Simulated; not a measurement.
The calculation used DFT PBE, scalar-relativistic, plane waves, PAW. Settings: cutoff 420 eV, Γ-centred meshes spaced at most about 0.3 Å⁻¹, and about 0.25 Å⁻¹ or finer for metals (2π included), Gaussian smearing. No spin polarisation.

All energies are static (0 K, no zero-point motion).

Two relaxed structures of Sn2TeO2:

A. Space group I4/mmm (No. 139), tetragonal, a = 3.798 Å, c = 12.946 Å. Around Sn lie 4 O at 2.25 Å and 4 Te at 3.37 Å; Te has 8 Sn at 3.37 Å, 8 O at 3.75 Å and 4 Te at 3.80 Å; around O lie 4 Sn at 2.25 Å, 4 O at 2.69 Å and 4 Te at 3.75 Å.

B. Space group P-3m1 (No. 164), trigonal, a = 4.081 Å, c = 6.738 Å. Sn is surrounded by 1 O at 2.11 Å, 3 O at 2.43 Å and 3 Te at 3.10 Å; Te is surrounded by 6 Sn at 3.10 Å and 6 O at 3.52 Å; around O lie 1 Sn at 2.11 Å, 3 Sn at 2.43 Å, 3 O at 2.79 Å and 3 Te at 3.52 Å.

Problem. Which is lower in energy, and by how much?

Solution. A is lower, by 137 meV/atom. A has space group I4/mmm (No. 139), 18.7 Å³/atom and no gap on its mesh; B has space group P-3m1 (No. 164), 19.4 Å³/atom and no gap. Counting O or Te atoms around Sn (for each partner element, those within 1.25 times its shortest distance or 1.15 times the sum of covalent radii, where it is the nearest in units of that sum or under 1.3), A has Sn 8 and B has Sn 7. The denser one is the lower, and pressure would at first widen the difference. Both come from invented guesses.

Spin–orbit coupling, which can matter for Te, is left out. Cells relaxed within their symmetry can be saddle points.
